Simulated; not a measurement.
# C7O: the cost of one run

Method: DFT PBE, scalar-relativistic, plane waves, PAW.

## Step 1: The structure to begin with

It takes space group Pmma (No. 51, orthorhombic). Conventional cell: a = 2.522 Å, b = 2.522 Å, c = 29.093 Å, α = 90.00°, β = 90.00°, γ = 90.00°. C (site symmetry mm2) has 2 O at 1.47 Å and 2 C at 1.54 Å as nearest neighbours. C (site symmetry mm2) is surrounded by 4 C at 1.54 Å. Around O (site symmetry mm2) lie 2 C at 1.47 Å.

As a file:

```
CELL_PARAMETERS angstrom
5.04450 0.00000 0.00000
0.00000 5.04450 0.00000
0.00000 0.00000 29.09275
ATOMIC_POSITIONS crystal
C 0.00000 0.00000 0.69924
C 0.00000 0.50000 0.69924
C 0.50000 0.00000 0.69924
C 0.50000 0.50000 0.69924
C 0.25000 0.00000 0.66859
C 0.25000 0.50000 0.66859
C 0.75000 0.00000 0.66859
C 0.75000 0.50000 0.66859
C 0.25000 0.25000 0.63793
C 0.25000 0.75000 0.63793
C 0.75000 0.25000 0.63793
C 0.75000 0.75000 0.63793
C 0.00000 0.25000 0.60728
C 0.00000 0.75000 0.60728
C 0.50000 0.25000 0.60728
C 0.50000 0.75000 0.60728
C 0.00000 0.00000 0.57663
C 0.00000 0.50000 0.57663
C 0.50000 0.00000 0.57663
C 0.50000 0.50000 0.57663
C 0.25000 0.00000 0.54598
C 0.25000 0.50000 0.54598
C 0.75000 0.00000 0.54598
C 0.75000 0.50000 0.54598
C 0.25000 0.25000 0.51533
C 0.25000 0.75000 0.51533
C 0.75000 0.25000 0.51533
C 0.75000 0.75000 0.51533
C 0.00000 0.25000 0.48467
C 0.00000 0.75000 0.48467
C 0.50000 0.25000 0.48467
C 0.50000 0.75000 0.48467
C 0.00000 0.00000 0.45402
C 0.00000 0.50000 0.45402
C 0.50000 0.00000 0.45402
C 0.50000 0.50000 0.45402
C 0.25000 0.00000 0.42337
C 0.25000 0.50000 0.42337
C 0.75000 0.00000 0.42337
C 0.75000 0.50000 0.42337
C 0.25000 0.25000 0.39272
C 0.25000 0.75000 0.39272
C 0.75000 0.25000 0.39272
C 0.75000 0.75000 0.39272
C 0.00000 0.25000 0.36207
C 0.00000 0.75000 0.36207
C 0.50000 0.25000 0.36207
C 0.50000 0.75000 0.36207
C 0.00000 0.00000 0.33141
C 0.00000 0.50000 0.33141
C 0.50000 0.00000 0.33141
C 0.50000 0.50000 0.33141
C 0.25000 0.00000 0.30076
C 0.25000 0.50000 0.30076
C 0.75000 0.00000 0.30076
C 0.75000 0.50000 0.30076
O 0.00000 0.25000 0.72502
O 0.00000 0.75000 0.72502
O 0.50000 0.25000 0.72502
O 0.50000 0.75000 0.72502
O 0.25000 0.25000 0.27498
O 0.25000 0.75000 0.27498
O 0.75000 0.25000 0.27498
O 0.75000 0.75000 0.27498
```

## Step 2: Relaxing the atoms: C56O8 slab, no spin

Input file input.yaml:

```yaml
crystal:
  lattice:
    - [5.044499777, 0.0, 0.0]
    - [0.0, 5.044499777, 0.0]
    - [0.0, 0.0, 29.09275]
  atoms:
    - { symbol: C, position: [0.0, 0.0, 0.6992377826] }
    - { symbol: C, position: [0.0, 0.5, 0.6992377826] }
    - { symbol: C, position: [0.5, 0.0, 0.6992377826] }
    - { symbol: C, position: [0.5, 0.5, 0.6992377826] }
    - { symbol: C, position: [0.25, 0.0, 0.6685858161] }
    - { symbol: C, position: [0.25, 0.5, 0.6685858161] }
    - { symbol: C, position: [0.75, 0.0, 0.6685858161] }
    - { symbol: C, position: [0.75, 0.5, 0.6685858161] }
    - { symbol: C, position: [0.25, 0.25, 0.6379338495] }
    - { symbol: C, position: [0.25, 0.75, 0.6379338495] }
    - { symbol: C, position: [0.75, 0.25, 0.6379338495] }
    - { symbol: C, position: [0.75, 0.75, 0.6379338495] }
    - { symbol: C, position: [0.0, 0.25, 0.6072818829] }
    - { symbol: C, position: [0.0, 0.75, 0.6072818829] }
    - { symbol: C, position: [0.5, 0.25, 0.6072818829] }
    - { symbol: C, position: [0.5, 0.75, 0.6072818829] }
    - { symbol: C, position: [0.0, 0.0, 0.5766299164] }
    - { symbol: C, position: [0.0, 0.5, 0.5766299164] }
    - { symbol: C, position: [0.5, 0.0, 0.5766299164] }
    - { symbol: C, position: [0.5, 0.5, 0.5766299164] }
    - { symbol: C, position: [0.25, 0.0, 0.5459779498] }
    - { symbol: C, position: [0.25, 0.5, 0.5459779498] }
    - { symbol: C, position: [0.75, 0.0, 0.5459779498] }
    - { symbol: C, position: [0.75, 0.5, 0.5459779498] }
    - { symbol: C, position: [0.25, 0.25, 0.5153259833] }
    - { symbol: C, position: [0.25, 0.75, 0.5153259833] }
    - { symbol: C, position: [0.75, 0.25, 0.5153259833] }
    - { symbol: C, position: [0.75, 0.75, 0.5153259833] }
    - { symbol: C, position: [0.0, 0.25, 0.4846740167] }
    - { symbol: C, position: [0.0, 0.75, 0.4846740167] }
    - { symbol: C, position: [0.5, 0.25, 0.4846740167] }
    - { symbol: C, position: [0.5, 0.75, 0.4846740167] }
    - { symbol: C, position: [0.0, 0.0, 0.4540220502] }
    - { symbol: C, position: [0.0, 0.5, 0.4540220502] }
    - { symbol: C, position: [0.5, 0.0, 0.4540220502] }
    - { symbol: C, position: [0.5, 0.5, 0.4540220502] }
    - { symbol: C, position: [0.25, 0.0, 0.4233700836] }
    - { symbol: C, position: [0.25, 0.5, 0.4233700836] }
    - { symbol: C, position: [0.75, 0.0, 0.4233700836] }
    - { symbol: C, position: [0.75, 0.5, 0.4233700836] }
    - { symbol: C, position: [0.25, 0.25, 0.3927181171] }
    - { symbol: C, position: [0.25, 0.75, 0.3927181171] }
    - { symbol: C, position: [0.75, 0.25, 0.3927181171] }
    - { symbol: C, position: [0.75, 0.75, 0.3927181171] }
    - { symbol: C, position: [0.0, 0.25, 0.3620661505] }
    - { symbol: C, position: [0.0, 0.75, 0.3620661505] }
    - { symbol: C, position: [0.5, 0.25, 0.3620661505] }
    - { symbol: C, position: [0.5, 0.75, 0.3620661505] }
    - { symbol: C, position: [0.0, 0.0, 0.3314141839] }
    - { symbol: C, position: [0.0, 0.5, 0.3314141839] }
    - { symbol: C, position: [0.5, 0.0, 0.3314141839] }
    - { symbol: C, position: [0.5, 0.5, 0.3314141839] }
    - { symbol: C, position: [0.25, 0.0, 0.3007622174] }
    - { symbol: C, position: [0.25, 0.5, 0.3007622174] }
    - { symbol: C, position: [0.75, 0.0, 0.3007622174] }
    - { symbol: C, position: [0.75, 0.5, 0.3007622174] }
    - { symbol: O, position: [0.0, 0.25, 0.7250174012] }
    - { symbol: O, position: [0.0, 0.75, 0.7250174012] }
    - { symbol: O, position: [0.5, 0.25, 0.7250174012] }
    - { symbol: O, position: [0.5, 0.75, 0.7250174012] }
    - { symbol: O, position: [0.25, 0.25, 0.2749825988] }
    - { symbol: O, position: [0.25, 0.75, 0.2749825988] }
    - { symbol: O, position: [0.75, 0.25, 0.2749825988] }
    - { symbol: O, position: [0.75, 0.75, 0.2749825988] }
scf:
  occupations: { method: gaussian, width: 0.03 }
output:
  forces: true
  stress: false
  eigenvalues: true
  efg: {}
  write_density: true
  write_potential: true
  elf: true
  volumetric_format: npy
hamiltonian:
  xc: pbe
efield:
  axis: 3
  dipole_correction: true
kpoints:
  mp_grid: { grid: [6, 6, 1] }
relax:
  f_tol: 0.01
```

Started as:

```sh
dft run input.yaml --threads 8 --pin off --max-ram 20480MiB --backend cpu --events-out ev --progress --plain --runs-dir out
```

What time and memory should one allow on 8 threads of Intel Xeon Platinum 8488C (Sapphire Rapids), shared host?

About 3.6 min, with a peak of 5.8 GiB.
